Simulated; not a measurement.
Computed with DFT PBE, scalar-relativistic, plane waves, PAW. Settings: cutoff 420 eV, Γ-centred meshes spaced at most about 0.3 Å⁻¹, and about 0.25 Å⁻¹ or finer for metals (2π included), Gaussian smearing. No spin polarisation.

Temperature and zero-point effects are left out.

**Question.** Order these relaxed structures of Ba3Sc by energy, lowest first, with the energy over the lowest of them.
A. Space group P6/mmm (No. 191), hexagonal, a = 6.581 Å, c = 6.702 Å. Around Ba on a site of symmetry 6/mmm lie 2 Sc at 3.35 Å; Ba on a site of symmetry -6m2 has 3 Ba at 3.80 Å and 3 Sc at 3.80 Å; Sc has 2 Ba at 3.35 Å and 6 Ba at 3.80 Å.
B. Space group Pm-3m (No. 221), cubic, a = 5.816 Å. Around Ba lie 4 Sc at 4.11 Å and 8 Ba at 4.11 Å; Sc has 12 Ba at 4.11 Å.

**Answer.** B (0 meV/atom), A (278 meV/atom). Forms: B Cu3Au (L1_2) type, Pm-3m; A Li3N type, P6/mmm. Counting all near atoms (those within 1.25 times the shortest distance at each site; a plus sign parts nearer from farther groups; a slash parts the counts of unlike sites): B has Ba 12, Sc 12; A has Ba 2/6, Sc 2+6. Both come from invented guesses. The lowest form computed isn't among them: it has the BiF3 (D0_3) type, space group Fm-3m (No. 225), 48.3 Å³/atom and lies 30 meV/atom below the best shown. Even the lowest of the cells shown lies +0.32 eV/atom against the elements.

Cells relaxed within their symmetry can be saddle points. Some structure types and database cells were kept out of the candidates from the start, so a known form may be missing.
